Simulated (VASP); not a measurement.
# CeO (Pm-3m) in VASP: notebook, part 2 of 2

VASP 6.6.1. The steps go on from the part before.

### 4 Single point, LDA+U, collinear spin, ferromagnetic start

File INCAR:

```
SYSTEM = CeO
  PREC = Accurate
  ENCUT = 520
  EDIFF = 1E-6
  ISMEAR = 0
  SIGMA = 0.05
  LREAL = .FALSE.
  LASPH = .TRUE.
  NELM = 150
  ALGO = Normal
  ISIF = 2
  LWAVE = .FALSE.
  LCHARG = .FALSE.
  ISPIN = 2
  MAGMOM = 1 0
  LORBIT = 11
  NUPDOWN = 4
  LMAXMIX = 6
  LDAU = .TRUE.
  LDAUTYPE = 2
  LDAUL = 3 -1
  LDAUU = 2 0
  LDAUJ = 0 0
  LDAUPRINT = 1
  GGA = CA
```

File KPOINTS:

```
regular mesh
0
G
  7 7 7
  0 0 0
```

File POSCAR:

```
CeO
1.0
    2.8880971600      0.0000000000      0.0000000000
    0.0000000000      2.8880971600      0.0000000000
    0.0000000000      0.0000000000      2.8880971600
Ce O
1 1
Direct
    0.0000000000      0.0000000000      0.0000000000
    0.5000000000      0.5000000000      0.5000000000
```

Potentials or basis: VASP PAW LDA potentials, release 64 (Ce, O).

The run is started by

```
cat potpaw_LDA.64/Ce/POTCAR potpaw_LDA.64/O/POTCAR > POTCAR
mpirun -np 1 vasp_std > vasp.out
```

OUTCAR:

```text
SYSTEM = CeO
   PREC = Accurate
   ENCUT = 520
   EDIFF = 1E-6
   ISMEAR = 0
   LREAL = .FALSE.
   LASPH = .TRUE.
   NELM = 150
   ISIF = 2
   ISPIN = 2
   LORBIT = 11
   NUPDOWN = 4
   GGA = CA

 ion  position               nearest neighbor table
   1  0.000  0.000  0.000-   2 2.50   2 2.50   2 2.50   2 2.50   2 2.50   2 2.50   2 2.50   2 2.50

   2  0.500  0.500  0.500-   1 2.50   1 2.50   1 2.50   1 2.50   1 2.50   1 2.50   1 2.50   1 2.50

  LATTYP: Found a simple cubic cell.
 ALAT       =     2.8880971600

  Lattice vectors:

 A1 = (   2.8880971600,   0.0000000000,   0.0000000000)
 A2 = (   0.0000000000,   2.8880971600,   0.0000000000)
 A3 = (   0.0000000000,   0.0000000000,   2.8880971600)

Analysis of symmetry for initial positions (statically):
=====================================================================
 Subroutine PRICEL returns:
 Original cell was already a primitive cell.

 Routine SETGRP: Setting up the symmetry group for a
 simple cubic supercell.

 Subroutine GETGRP returns: Found 48 space group operations
 (whereof 48 operations were pure point group operations)
 out of a pool of 48 trial point group operations.

The static configuration has the point symmetry O_h .

Analysis of symmetry for dynamics (positions and initial velocities):
=====================================================================
 Subroutine PRICEL returns:
 Original cell was already a primitive cell.

 Routine SETGRP: Setting up the symmetry group for a
 simple cubic supercell.

 Subroutine GETGRP returns: Found 48 space group operations
 (whereof 48 operations were pure point group operations)
 out of a pool of 48 trial point group operations.

The dynamic configuration has the point symmetry O_h .

Analysis of structural, dynamic, and magnetic symmetry:
=====================================================================
 Subroutine PRICEL returns:
 Original cell was already a primitive cell.

 Routine SETGRP: Setting up the symmetry group for a
 simple cubic supercell.

 Subroutine GETGRP returns: Found 48 space group operations
 (whereof 48 operations were pure point group operations)
 out of a pool of 48 trial point group operations.

The overall configuration has the point symmetry O_h .

 Subroutine INISYM returns: Found 48 space group operations
 (whereof 48 operations are pure point group operations),
 and found     1 'primitive' translations

----------------------------------------------------------------------------------------

                                     Primitive cell

  volume of cell :      24.0899

  direct lattice vectors                    reciprocal lattice vectors
     2.888097160  0.000000000  0.000000000     0.346248739  0.000000000  0.000000000
     0.000000000  2.888097160  0.000000000     0.000000000  0.346248739  0.000000000
[... 169 lines left out ...]
  o =  0.1705  v = -0.6118 -0.0000  0.7899  0.0000  0.0320 -0.0132  0.0248  0.0000  0.0000  0.0000  0.0000  0.0000  0.0000  0.0000      0.0000  0.0000  0.0000  0.0000  0.0000  0.0000  0.0000  0.0000  0.0000  0.0000  0.0000  0.0000  0.0000  0.0000
  o =  0.1705  v =  0.0247 -0.0000 -0.0319  0.0000  0.7899  0.0058  0.6119  0.0000  0.0000  0.0000  0.0000  0.0000  0.0000  0.0000      0.0000  0.0000  0.0000  0.0000  0.0000  0.0000  0.0000  0.0000  0.0000  0.0000  0.0000  0.0000  0.0000  0.0000
  o =  0.3501  v =  0.0042  0.0000  0.0032 -1.0000  0.0025  0.0000 -0.0033  0.0000  0.0000  0.0000  0.0000  0.0000  0.0000  0.0000      0.0000  0.0000  0.0000  0.0000  0.0000  0.0000  0.0000  0.0000  0.0000  0.0000  0.0000  0.0000  0.0000  0.0000
  o =  0.3501  v =  0.0289  0.0000  0.0224 -0.0039 -0.6120  0.0000  0.7900  0.0000  0.0000  0.0000  0.0000  0.0000  0.0000  0.0000      0.0000  0.0000  0.0000  0.0000  0.0000  0.0000  0.0000  0.0000  0.0000  0.0000  0.0000  0.0000  0.0000  0.0000
  o =  0.3501  v = -0.7900 -0.0000 -0.6120 -0.0054 -0.0224 -0.0000  0.0289  0.0000  0.0000  0.0000  0.0000  0.0000  0.0000  0.0000      0.0000  0.0000  0.0000  0.0000  0.0000  0.0000  0.0000  0.0000  0.0000  0.0000  0.0000  0.0000  0.0000  0.0000

 number of electron      17.9999998 magnetization       4.0001502

 Free energy of the ion-electron system (eV)
  ---------------------------------------------------
  ext. energy  EPLUGINS =         0.00000000
  ---------------------------------------------------
  free energy    TOTEN  =        -8.51465678 eV

  energy without entropy =       -8.50891243  energy(sigma->0) =       -8.51178461

 E-fermi :   7.1754     XC(G=0): -13.5048

 val. band max:       15.4936990203   @ k =   0.4286   0.4286   0.1429
 cond. band min:       7.1864707996   @ k =   0.4286   0.4286   0.1429
 fundamental gap:     -8.3072282207
 Fermi energy:        15.5090053662

 spin component 1

 k-point     1 :       0.0000    0.0000    0.0000
  band No.  band energies     occupation
      1     -21.9871      1.00000
      2      -9.1269      1.00000
      3      -2.6899      1.00000
      4      -2.6899      1.00000
      5      -2.6899      1.00000
      6       6.6832      1.00000
      7       6.6832      1.00000
      8       6.6832      1.00000
      9      10.0161      1.00000
     10      10.0161      1.00000
     11      15.8996      0.00000
     12      15.8996      0.00000
[... 310 lines left out ...]
  band No.  band energies     occupation
      1     -19.4263      1.00000
      2      -9.1296      1.00000
      3      -5.4040      1.00000
      4      -5.3464      1.00000
      5      -5.3464      1.00000
      6       2.7148      1.00000
      7       2.7148      1.00000
      8       3.2479      1.00000
      9      15.9078      0.00000
     10      15.9236      0.00000
     11      15.9236      0.00000
     12      16.4329      0.00000
     13      16.6424      0.00000
     14      16.6424      0.00000
 Fermi energy:         7.1754462890

 spin component 2

 k-point     1 :       0.0000    0.0000    0.0000
  band No.  band energies     occupation
      1     -20.8187      1.00000
      2      -7.5978      1.00000
      3      -1.5477      1.00000
      4      -1.5477      1.00000
      5      -1.5477      1.00000
      6       8.2808      0.00000
      7       8.2808      0.00000
      8       8.2808      0.00000
      9      11.4248      0.00000
     10      11.4248      0.00000
     11      17.2727      0.00000
     12      17.2727      0.00000
[... 311 lines left out ...]
      1     -18.2952      1.00000
      2      -7.5753      1.00000
      3      -4.1796      1.00000
      4      -4.1235      1.00000
      5      -4.1235      1.00000
      6       4.0681      1.00000
      7       4.0681      1.00000
      8       4.6248      1.00000
      9      17.4380      0.00000
     10      17.7816      0.00000
     11      17.7816      0.00000
     12      17.8442      0.00000
     13      18.0473      0.00000
     14      18.0473      0.00000

------------------------ aborting loop because EDIFF is reached ----------------------------------------

  FORCE on cell =-STRESS in cart. coord.  units (eV):
  Direction    XX          YY          ZZ          XY          YZ          ZX
  --------------------------------------------------------------------------------------
  -------------------------------------------------------------------------------------
  Total       10.0935301     10.0935301     10.0935301      0.0000000      0.0000000     -0.0000000
  in kB      671.3025003    671.3025003    671.3025003      0.0000000      0.0000000     -0.0000000
  external PRESSURE =     671.3025003 kB  Pullay stress =       0.0000000 kB

 VOLUME and BASIS-vectors are now :
 -----------------------------------------------------------------------------
  energy-cutoff  :      520.00
  volume of cell :       24.09
      direct lattice vectors                 reciprocal lattice vectors
     2.888097160  0.000000000  0.000000000     0.346248739  0.000000000  0.000000000
     0.000000000  2.888097160  0.000000000     0.000000000  0.346248739  0.000000000
     0.000000000  0.000000000  2.888097160     0.000000000  0.000000000  0.346248739

 POSITION                                       TOTAL-FORCE (eV/Angst)
 -----------------------------------------------------------------------------------
      0.00000      0.00000      0.00000         0.000000      0.000000      0.000000
      1.44405      1.44405      1.44405         0.000000      0.000000      0.000000
 -----------------------------------------------------------------------------------
    total drift:                                0.000000      0.000000     -0.000000

  FREE ENERGIE OF THE ION-ELECTRON SYSTEM (eV)
  ---------------------------------------------------
  free  energy   TOTEN  =        -8.5146567814 eV

  energy  without entropy=       -8.5089124320  energy(sigma->0) =       -8.51178461

 total charge

# of ion       s       p       d       f       tot
--------------------------------------------------
    1        2.077   5.567   1.412   1.639  10.695
    2        1.617   3.240   0.000   0.000   4.858
--------------------------------------------------
tot          3.694   8.807   1.412   1.639  15.552

 magnetization (x)

# of ion       s       p       d       f       tot
--------------------------------------------------
    1        0.037   0.122   0.976   1.528   2.663
    2        0.043   0.792   0.000   0.000   0.835
--------------------------------------------------
tot          0.079   0.914   0.976   1.528   3.498
```

stdout:

```text
POSCAR found type information on POSCAR CeO
 POSCAR found :  2 types and       2 ions
 scaLAPACK will be used
 LDA part: xc-table for (Slater(with rela. corr.)+CA(PZ))
 , standard interpolation
 POSCAR, INCAR and KPOINTS ok, starting setup
 FFT: planning ... GRIDC
 FFT: planning ... GRID_SOFT
 FFT: planning ... GRID
 WAVECAR not read
 entering main loop
```

Run time: 10 s. Hardware: 1 thread of AMD EPYC 9R45 (Zen 5), shared host; peak memory 0.12 GiB.

Results:

- Free energy: -8.5147 eV
- Pressure: 67.1 GPa
- Net moment: 4.00 μB per cell
- Site moments: Ce +2.66; O +0.83 μB
- Valence electrons inside the program's atomic spheres: Ce 10.70; O 4.86

Eigenvalues of the final occupation matrices:
```csv
site,spin,trace,eigenvalues
site 1 f,1,1.60,0.04 0.17 0.17 0.17 0.35 0.35 0.35
site 1 f,2,0.06,0.01 0.01 0.01 0.01 0.01 0.01 0.02
```

Caveat: the magnetic or orbital state may not be the lowest; the moment is held away from its start; the pressure on the cell as given is tens of GPa; spin-orbit coupling is left out, which moves the levels of the heavy elements; the total moment is fixed, so each spin has its own Fermi level.

### 5 Single point, PBEsol+U, collinear spin, ferromagnetic start

File INCAR:

```
SYSTEM = CeO
ALGO = Normal
EDIFF = 1E-6
ENCUT = 520
GGA = PS
ISIF = 2
ISMEAR = 0
ISPIN = 2
LASPH = .TRUE.
LCHARG = .TRUE.
LDAU = .TRUE.
LDAUJ = 0 0
LDAUL = 3 -1
LDAUPRINT = 1
LDAUTYPE = 2
LDAUU = 2 0
LELF = .TRUE.
LMAXMIX = 6
LORBIT = 11
LREAL = .FALSE.
LVHAR = .TRUE.
LWAVE = .FALSE.
MAGMOM = 1 0
NBANDS = 20
NELM = 120
PREC = Accurate
SIGMA = 0.05
```

File KPOINTS:

```
k-points
0
G
  7 7 7
  0 0 0
```

POSCAR is that of step 4.

Potentials or basis: VASP PAW PBE potentials, release 64 (Ce, O).

The run is started by

```
cat potpaw_PBE.64/Ce/POTCAR potpaw_PBE.64/O/POTCAR > POTCAR
mpirun -np 1 vasp_std > vasp.out
```

Run time: 16 s. Hardware: 1 thread of AMD EPYC 9R45 (Zen 5), shared host; peak memory 0.14 GiB.

The run converged. Its results:

```
Free energy                                           : -15.0007 eV
Pressure                                              : 38.2 GPa
Band gap on the k mesh                                : none (metal or under the smearing width)
Net moment                                            : 0.99 μB per cell
Site moments                                          : Ce +0.95; O -0.02 μB
Valence electrons inside the program's atomic spheres : Ce 10.31; O 5.02
```

Levels at points of the mesh, in eV from the Fermi level:
Spin up:
```
           k point  band 7  band 8  band 9  band 10  band 11  band 12  band 13  band 14
(0.00, 0.00, 0.00)   -4.60   -4.60   -3.57    -3.57     0.65     0.65     0.65     1.09
```
Spin down:
| k point | band 7 | band 8 | band 9 | band 10 | band 11 | band 12 |
| --- | --- | --- | --- | --- | --- | --- |
| (0.00, 0.00, 0.00) | -4.53 | -4.53 | -3.15 | -3.15 | 1.07 | 1.07 |

Eigenvalues of the final occupation matrices:
| site | spin | trace | eigenvalues |
| --- | --- | --- | --- |
| site 1 f | 1 | 1.00 | 0.03 0.03 0.03 0.04 0.29 0.29 0.29 |
| site 1 f | 2 | 0.20 | 0.02 0.02 0.02 0.04 0.04 0.04 0.04 |

Caveat: the magnetic or orbital state may not be the lowest; the pressure on the cell as given is tens of GPa; the PAW data sets were made with another functional, which shifts forces and pressure a little; spin-orbit coupling is left out, which moves the levels of the heavy elements.

### 6 Summary

```csv
level,potentials or basis,spin,fixed moment (μB),gap on the mesh (eV),pressure (GPa),moment (μB)
LDA+U,"VASP PAW LDA potentials, release 64 (Ce, O)","collinear, zero start",-,none,30.4,0.00
LDA+U,"VASP PAW LDA potentials, release 64 (Ce, O)","collinear, random start",-,none,30.4,0.00
LDA+U,"VASP PAW LDA potentials, release 64 (Ce, O)","collinear, ferromagnetic start",4,-,67.1,4.00
PBEsol+U,"VASP PAW PBE potentials, release 64 (Ce, O)","collinear, ferromagnetic start",-,none,38.2,0.99
```

Alike in all rows: task single point; Ce f U = 2 eV; cell as given; k mesh 7 × 7 × 7; cutoff (eV) 520; smearing gaussian 0.05 eV.

Caveats: the magnetic or orbital state may not be the lowest; the pressure on the cell as given is tens of GPa; spin-orbit coupling is left out, which moves the levels of the heavy elements; the moment is held away from its start (some runs); the total moment is fixed, so each spin has its own Fermi level (some runs); the PAW data sets were made with another functional, which shifts forces and pressure a little (some runs).

Absolute energies hang on the potentials; compare differences alone.
